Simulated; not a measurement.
Density of states of a CuPd cell (elements on a fcc lattice, relaxed), per eV and atom, broadened by Gaussian smearing of width 0.1 eV and averaged over bins of 0.3 eV, from 8 eV under the Fermi level at most up to where the solved bands end.

Method: DFT PBEsol, scalar-relativistic, plane waves, PAW.

Plane waves to 420 eV, a k mesh through Γ of 6×6×6 on the computed 16-atom cell and Gaussian smearing (0.10 eV); no spin polarisation.

```
Cu Pd
1.0
    -3.68809    3.81823   -3.71672
     3.68809    3.81785    3.71633
     3.68785   -3.81784   -3.71609
Cu Pd
8 8
Cartesian
  0.0073 0.0013 -3.7028
  1.8516 1.9081 -3.6903
  3.6954 1.9079 -1.9072
  0.0073 3.8151 -3.7031
  -1.8368 1.9081 -3.6904
  0.0074 1.9082 -1.9080
  0.0072 -0.0032 -7.4192
  3.6953 0.0016 -3.7027
  1.8517 -1.9099 -3.7229
  0.0072 1.9083 -5.4801
  1.8513 0.0564 -1.8689
  1.8515 3.7597 -1.8692
  1.8511 1.9080 -0.0067
  0.0075 5.7260 -1.7644
  -1.8367 3.7598 -1.8692
  1.8516 3.8742 1.8474
```

```
E − E_F (eV) total Cu 3d Pd 4d Cu 4s Pd 4s
       -7.90  0.042  0.000  0.000  0.038  0.002
       -7.60  0.064  0.000  0.001  0.059  0.003
       -7.30  0.082  0.001  0.002  0.074  0.003
       -7.00  0.102  0.001  0.003  0.091  0.003
       -6.70  0.122  0.002  0.007  0.105  0.003
       -6.40  0.148  0.004  0.014  0.120  0.003
       -6.10  0.148  0.005  0.021  0.111  0.002
       -5.80  0.236  0.014  0.053  0.152  0.003
       -5.50  0.473  0.047  0.212  0.192  0.003
       -5.20  0.744  0.101  0.421  0.189  0.003
       -4.90  1.121  0.200  0.726  0.146  0.004
       -4.60  1.442  0.334  0.975  0.083  0.004
       -4.30  1.576  0.441  1.044  0.043  0.003
       -4.00  1.635  0.566  1.003  0.025  0.002
       -3.70  1.675  0.692  0.920  0.019  0.001
       -3.40  1.608  0.713  0.831  0.027  0.000
       -3.10  1.884  0.931  0.854  0.048  0.001
       -2.80  2.474  1.470  0.889  0.051  0.001
       -2.50  3.211  2.119  0.960  0.057  0.000
       -2.20  2.593  1.809  0.680  0.043  0.000
       -1.90  2.485  1.745  0.647  0.035  0.000
       -1.60  2.279  1.436  0.765  0.033  0.000
       -1.30  2.295  1.286  0.934  0.036  0.000
       -1.00  2.223  1.098  1.041  0.044  0.000
       -0.70  1.988  0.724  1.193  0.037  0.000
       -0.40  1.580  0.428  1.052  0.051  0.000
       -0.10  0.861  0.159  0.579  0.059  0.000
        0.20  0.420  0.066  0.193  0.076  0.000
        0.50  0.317  0.049  0.094  0.090  0.000
        0.80  0.311  0.043  0.073  0.089  0.000
        1.10  0.199  0.018  0.038  0.042  0.000
        1.40  0.262  0.021  0.048  0.060  0.000
```

The columns after the total are the largest Löwdin projections on the valence shells of the potentials, so they needn't add up, and the weight of a shell that a potential lacks goes to other orbitals. The cell has no gap on the mesh.

Cost: 2 runs of about 9.2 core-minutes in all (earlier runs that led there not counted), on Intel Xeon 6975P-C (Granite Rapids) (shared hosts).